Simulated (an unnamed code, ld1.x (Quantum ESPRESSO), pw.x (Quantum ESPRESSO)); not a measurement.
**Equation-of-state test of one PAW potential (samarium)**

```json
{"Element": "samarium", "Generator": "ld1.x (Quantum ESPRESSO) 7.5", "Type": "PAW", "Functional": "LDA (PW92)", "Relativity": "scalar-relativistic", "Frozen core": "[Kr] 4d10", "Valence charge": "16", "Reference configuration": "4f6 5s2 5p6 5d0 6s1 6p0 (charge +1)", "Partial waves": "5s (bound): rcut 2.05, rcutus 2.30 bohr; 6s (bound): rcut 2.05, rcutus 2.30 bohr; 5p (bound): rcut 2.30, rcutus 2.85 bohr; 6p (bound, empty): rcut 2.30, rcutus 2.85 bohr; 5d (bound, empty): rcut 2.60, rcutus 3.40 bohr; 5d channel at 0.35 Ry: rcut 2.60, rcutus 3.40 bohr; 4f (bound): rcut 1.20, rcutus 1.55 bohr; 4f channel at -0.3 Ry: rcut 1.20, rcutus 1.55 bohr", "Local potential": "all-electron potential smoothed inside 3.10 bohr (lloc = -1)", "Core correction": "none", "Augmentation charge": "PSQ, radius 1.35 bohr"}
```

Atomic tests: cutoffs needed: 55 Ry and 90 Ry (the cutoffs (Ry, on a coarse ladder) from which the occupation-weighted sum of valence levels, in a spherical-Bessel basis at the reference potential, stays within 10 and 1 mRy of its value at 400 Ry); ghost test: no extra level below or beside the all-electron valence levels (s, p, d, f tested) (spherical-Bessel basis up to 400 Ry, 20 bohr box); configuration tests: test run stopped at test 3 of 9 (negative rho).

Crystal test: bcc Sm in pw.x 7.5, no spin, 14³ k-points, Fermi–Dirac smearing 0.01 Ry, cutoffs 110/880 Ry. The lattice is a test structure that the element need not adopt, and mesh and smearing are coarse. Spin polarisation and strong correlation are left out, which matters for this element.

pw.x input:

```
&control
  calculation='scf', prefix='x', pseudo_dir='./', outdir='./tmp', tstress=.true., disk_io='none'
/
&system
  ibrav=0, nat=1, ntyp=1, ecutwfc=110, ecutrho=880, nbnd=16,
  occupations='smearing', smearing='fd', degauss=0.01
/
&electrons
  conv_thr=1e-09, mixing_beta=0.4, electron_maxstep=70
/
ATOMIC_SPECIES
Sm 1.0 Sm.UPF
CELL_PARAMETERS angstrom
  -1.62732999 1.62732999 1.62732999
  1.62732999 -1.62732999 1.62732999
  1.62732999 1.62732999 -1.62732999
ATOMIC_POSITIONS crystal
Sm 0.0000 0.0000 0.0000
K_POINTS automatic
14 14 14 0 0 0
```

```bash
pw.x < Sm.scf.in > Sm.scf.out
```

Problem. How does the run end?

Solution. It converges; the pressure is -85482.64 GPa against -0.28 GPa from all-electron LAPW. The largest radius (3.40 bohr) exceeds half the bond length (2.66 bohr), so the spheres overlap, which is one possible source of error among others. Atomic configuration tests: test run stopped at test 3 of 9 (negative rho). A pressure error of this size marks a broken potential; the numbers have no physical meaning. The log shows:

```
     iteration #  1     ecut=   110.00 Ry     beta= 0.40
     negative rho (up, down):  8.029E+01 0.000E+00
     total energy              =    -582.42203271 Ry
     estimated scf accuracy    <   56950.91098020 Ry
     iteration #  2     ecut=   110.00 Ry     beta= 0.40
     negative rho (up, down):  5.439E+01 0.000E+00
     total energy              =   -1673.61164091 Ry
     estimated scf accuracy    <   12021.54389161 Ry
     iteration #  3     ecut=   110.00 Ry     beta= 0.40
     negative rho (up, down):  1.125E+02 0.000E+00
     total energy              =   -6030.95125817 Ry
     estimated scf accuracy    <   37334.43426564 Ry
     iteration #  4     ecut=   110.00 Ry     beta= 0.40
     negative rho (up, down):  1.255E+02 0.000E+00
     total energy              =   -5727.38974667 Ry
     estimated scf accuracy    <   15773.74618567 Ry
     [... 45 iterations left out ...]
     iteration # 50     ecut=   110.00 Ry     beta= 0.40
     negative rho (up, down):  1.925E+02 0.000E+00
     total energy              =   -5450.49934067 Ry
     estimated scf accuracy    <       0.00000008 Ry
     iteration # 51     ecut=   110.00 Ry     beta= 0.40
     negative rho (up, down):  1.925E+02 0.000E+00
     total energy              =   -5450.49934073 Ry
     estimated scf accuracy    <       0.00000002 Ry
     iteration # 52     ecut=   110.00 Ry     beta= 0.40
     negative rho (up, down):  1.925E+02 0.000E+00
     total energy              =   -5450.49934067 Ry
     estimated scf accuracy    <          1.2E-09 Ry
     iteration # 53     ecut=   110.00 Ry     beta= 0.40
     negative rho (up, down):  1.925E+02 0.000E+00
     the Fermi energy is -7227.3938 ev
!    total energy              =   -5450.49934065 Ry
     estimated scf accuracy    <          3.9E-11 Ry
     smearing contrib. (-TS)   =      -0.00042670 Ry
     convergence has been achieved in  53 iterations
          total   stress  (Ry/bohr**3)                   (kbar)     P=  -854826.37
     Message from routine punch:
     Nothing written, as per user request (disk_io='none')
```

Timing: one of the runs behind this took 2.8 s on one thread of AMD EPYC 9R45. The machine was shared with other jobs.
